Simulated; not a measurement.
Input

```yaml
crystal:
  lattice:
    - [3.2485485952, 0.0, 0.0]
    - [0.0, 3.2485485952, 0.0]
    - [0.0, 0.0, 3.2485485952]
  atoms:
    - { symbol: Tl, position: [0.0, 0.0, 0.0] }
hamiltonian:
  xc: pbe
  pseudopotentials:
    kind: paw_fr
    paw:
      Tl: "pseudopotentials/Tl.paw"
basis:
  ecutwfc: 420
  fft_grid_basis: typed
kpoints:
  mp_grid: { grid: [10, 10, 10], shift: [0, 0, 0] }
magnetization:
  noncollinear: true
  spin_orbit: true
scf:
  occupations: { method: fermi_dirac, width: 0.1 }
```

Terminal output

```
Engine: dft, x86_64-unknown-linux-gnu
Pseudopotentials: kind: paw_fr
Pseudopotential: Tl, paw_fr, valence charge 13, recommended cutoff 420 eV (normal) 
Functional definition: PBE
  parameter kappa = 0.804
  parameter beta = 0.06672455060314922
  exchange = pbe_x(kappa = kappa, mu = beta*pi^2/3)
  correlation = pbe_c(beta = beta)
non-collinear run that drives no moment, with spin-orbit: no starting moment large enough to seed its density (crystal.atoms[].spin), no starting occupations that ask for one, no magnetisation constraint and no magnetic field, so the semilocal B_xc is pinned to zero
Crystal: 1 atoms, lattice volume = 34.282 Å³
Basis set: ecut = 420 eV, 691 PW (Γ)
Bands: 22, of which v1, the nominal top of the filled ones, is band 13 counted from 1 (12 counted from 0)
Symmetry: 48 space group operations + 48 with time reversal
Magnetic group: BNS 221.93 (UNI 1595), of the structure as read, at distance tolerance 3.2e-5 Å
k-points: 56 of 1000
Projection manifold: j_resolved (fully-relativistic pseudo-atomic orbitals)
Non-local potential: Tl, projectors of the file, l = 0: 2, l = 1: 4, l = 2: 4, l = 3: 2
PAW form: soft (Blöchl's): semilocal exchange-correlation on the pseudo side does not see the compensation charge
PAW one-centre angular grid: Tl, 590 points (default); XC on 64 Gauss nodes
Initial density: superposition of atomic densities (chi_scale 0.1, normalization cell)
Initial wavefunctions: pseudopotential atomic-orbital guess
Functional: x = pbe(κ = 0.804, μ = 0.2195149727645171), c = pbe(β = 0.06672455060314922)
SCF iter   1: F=—  HF=-11479.873721 eV  |F-HF|=—  |Δ(HF+E_count)|=         —  Δρ=1.05e-2  dr2=4.55e-2  dr2_m=0.00e0 (ungated)  ethr=3.10e-3  |M|=0.00e0 ∫|m|=0.00e0 μB  |m|>n=0.0e0 m-floor=0.0e0 τ_xc=0.0e0  β_m=0.30  ⟨swp⟩=9.7  Hψ=3903  notcnv=0  defer=22
SCF iter   2: F=—  HF=-11479.863949 eV  |F-HF|=—  |Δ(HF+E_count)|=   9.77e-3  Δρ=7.82e-3  dr2=2.46e-2  dr2_m=0.00e0 (ungated)  ethr=3.50e-4  |M|=0.00e0 ∫|m|=0.00e0 μB  |m|>n=0.0e0 m-floor=0.0e0 τ_xc=0.0e0  β_m=0.65  ⟨swp⟩=1.0  Hψ=840  notcnv=0  defer=38
SCF iter   3: F=—  HF=-11479.859038 eV  |F-HF|=—  |Δ(HF+E_count)|=   4.91e-3  Δρ=1.64e-3  dr2=5.55e-4  dr2_m=0.00e0 (ungated)  ethr=1.89e-4  |M|=0.00e0 ∫|m|=0.00e0 μB  |m|>n=0.0e0 m-floor=0.0e0 τ_xc=0.0e0  β_m=0.79  ⟨swp⟩=2.0  Hψ=1069  notcnv=0  defer=38
SCF iter   4: F=—  HF=-11479.859178 eV  |F-HF|=—  |Δ(HF+E_count)|=   1.40e-4  Δρ=6.31e-4  dr2=1.87e-4  dr2_m=0.00e0 (ungated)  ethr=4.27e-6  |M|=0.00e0 ∫|m|=0.00e0 μB  |m|>n=0.0e0 m-floor=0.0e0 τ_xc=0.0e0  β_m=0.70  ⟨swp⟩=2.0  Hψ=1074  notcnv=0  defer=132
SCF iter   5: F=—  HF=-11479.859111 eV  |F-HF|=—  |Δ(HF+E_count)|=   6.68e-5  Δρ=1.44e-4  dr2=1.03e-5  dr2_m=0.00e0 (ungated)  ethr=1.44e-6  |M|=0.00e0 ∫|m|=0.00e0 μB  |m|>n=0.0e0 m-floor=0.0e0 τ_xc=0.0e0  β_m=0.85  ⟨swp⟩=2.1  Hψ=825  notcnv=0  defer=132
SCF iter   6: F=—  HF=-11479.859105 eV  |F-HF|=—  |Δ(HF+E_count)|=   6.10e-6  Δρ=1.91e-5  dr2=1.76e-7  dr2_m=0.00e0 (ungated)  ethr=7.89e-8  |M|=0.00e0 ∫|m|=0.00e0 μB  |m|>n=0.0e0 m-floor=0.0e0 τ_xc=0.0e0  β_m=0.90  ⟨swp⟩=2.0  Hψ=864  notcnv=0  defer=132
SCF iter   7: F=-11479.859105 eV  HF=-11479.859105 eV  |F-HF|=9.90e-10  |Δ(HF+E_count)|=   6.50e-8  Δρ=1.60e-6  dr2=1.23e-9  dr2_m=0.00e0 (ungated)  ethr=7.69e-10  |M|=0.00e0 ∫|m|=0.00e0 μB  |m|>n=0.0e0 m-floor=0.0e0 τ_xc=0.0e0  ⟨swp⟩=2.0  Hψ=1204  notcnv=0
SCF 1 converged in 7 iterations: F = -11479.859105 eV  dr2 = 1.23e-9
SCF converged after 7 iterations
Magnetization: |M| = 0.0000 μB,  M = (+0.0000, +0.0000, +0.0000) μB
Absolute magnetization: 0.0000 μB (∫|m|)
  site 0: m = (+0.0000, +0.0000, +0.0000) μB, |m| = 0.0000 μB  (R = 1.34 Å)
Free energy (F): -11479.859105 eV
Harris-Foulkes:  -11479.859105 eV  (|F-HF|=9.90e-10)
Internal energy: -11479.840947 eV  (E = F + TS)
E sigma→0 (E₀):  -11479.850026 eV
Entropy (-TS):   -0.018158 eV (-18.158 meV/atom)
Fermi energy:    7.998913 eV
--- Per-component energies (eV) ---
  E_band       = -22.266527
  E_kinetic    = 333.592272
  E_local      = -1014.324170  (includes V_loc(G=0)·N_el)
  E_nonlocal   = 316.269525
  E_hartree    = 378.320291
  E_xc         = -230.184694
  E_vxc        = -141.702974  (∫ρ·V_xc dr)
  E_paw        = -10200.781579  (= ΣΔE_a)
  E_vpaw       = -272.743143  (= ΣTr[D̂ρ^β])
  E_aug_tail   = 0.000033  (compensation charges beyond the density's cutoff)
  E_ewald      = -1062.732625
  E_smearing   = -0.018158  (= −TS)
  E_closure    = 0.000000  (closes the sum)
  Σ components = -11479.859105   (vs F -11479.859105, Δ=0.00e0)
```

Run time: the run behind this needed 6.4 s on one thread (processor not recorded). The program was a development build.
